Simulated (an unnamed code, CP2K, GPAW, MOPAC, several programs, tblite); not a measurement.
InGa3N4 (ordering on zincblende) from semi-empirical methods to plane-wave DFT

InGa3N4, ordered on the zincblende lattice (Pmm2) with 8 atoms a cell, relaxed with r2SCAN in the unnamed code, was computed with several methods. The symmetry is Pmm2 (No. 25, orthorhombic); a = 3.256 Å, b = 6.553 Å, c = 4.622 Å in the conventional setting, 12.33 Å³ an atom. Ga has 4 N at 1.95–1.98 Å; N has 3 Ga at 1.94–1.96 Å and 1 In at 2.14 Å; Ga has 4 N at 1.94–1.98 Å; N has 4 Ga at 1.98 Å; In has 4 N at 2.12–2.14 Å; N has 2 Ga at 1.95 Å and 2 In at 2.12 Å. Simulation only: spin-unpolarised, and no claim that this is the phase found in nature.

```cif
data_structure
_symmetry_space_group_name_H-M 'Pmm2'
_symmetry_Int_Tables_number 25
_cell_length_a 3.2561
_cell_length_b 6.5534
_cell_length_c 4.6223
_cell_angle_alpha 90.000
_cell_angle_beta 90.000
_cell_angle_gamma 90.000
_cell_volume 98.63
loop_
_atom_site_label
_atom_site_type_symbol
_atom_site_symmetry_multiplicity
_atom_site_Wyckoff_symbol
_atom_site_fract_x
_atom_site_fract_y
_atom_site_fract_z
_atom_site_occupancy
Ga1 Ga 2 g 0.00000 0.75989 0.99969 1
N1 N 2 h 0.50000 0.76847 0.23561 1
Ga2 Ga 1 c 0.50000 0.00000 0.49711 1
N2 N 1 a 0.00000 0.00000 0.73966 1
In1 In 1 d 0.50000 0.50000 0.49858 1
N3 N 1 b 0.00000 0.50000 0.79403 1
```

Gaps and times are for a single point on this cell; volume and bulk modulus come from each method's own relaxation or energy curve at fixed shape, which is too stiff where a cell has free coordinates or axes. Times are rough, from shared hosts (Arm Neoverse V1), and each method has its own mesh and cell size. A double dagger marks a value from a curve with shape and coordinates held. PM6 (MOPAC), PM7 (MOPAC), GFN2-xTB (tblite) treat a cluster of cells at its zone centre, which samples few k points: where these miss a band edge, the gap comes out too large for that reason alone. Gaps from k meshes are read at a limited set of points (mesh, symmetry points, PBE's band edges), so each method's own least gap may be somewhat smaller. xTB and the PM methods were fitted mostly to molecules, and can miss a solid's gap by electronvolts. Minimal bases can be far off for gaps. GLLB-SC's gap includes the derivative discontinuity. d marks a direct gap, i an indirect one (no mark: not told apart), a dash a value that wasn't computed or didn't pass its checks.

```
                          method              kind  gap (eV)  own volume (Å³/atom)  bulk modulus (GPa)  atoms computed  processor time
light PBE (260 eV, its own mesh)  light plane-wave    0.80 i                     –                   –               8           4.1 s
                     PM7 (MOPAC)    semi-empirical      4.51                12.63‡                300‡              96
                     PM6 (MOPAC)    semi-empirical      5.32                     –                   –              96
               GFN2-xTB (tblite)     tight binding      1.28                11.61‡                127‡              96
                  PBE/SZV (CP2K)       small basis    1.03 d                13.23‡                154‡               8
                             PBE         semilocal    0.90 d                 12.74                158‡               8            30 s
                  GLLB-SC (GPAW)   model potential      1.48                     –                   –               8
                          r2SCAN         semilocal    1.26 d                 12.33                180‡               8            67 s
                 PBE/DZVP (CP2K)       small basis    0.90 d                12.91‡                158‡               8
```

Against r2SCAN (1.26 eV) the nearest gap at the points sampled is that of GFN2-xTB (tblite) (+0.02 eV) and the farthest that of PM6 (MOPAC) (+4.06 eV). r2SCAN is only a yardstick of convenience: semilocal gaps usually lie below measured ones, which GLLB-SC and hybrids aim to mend.

Volumes against r2SCAN's: PBE +3.3 %.

Runs without a result: GFN1-xTB (tblite) (single point).

Spin-orbit coupling is left out.
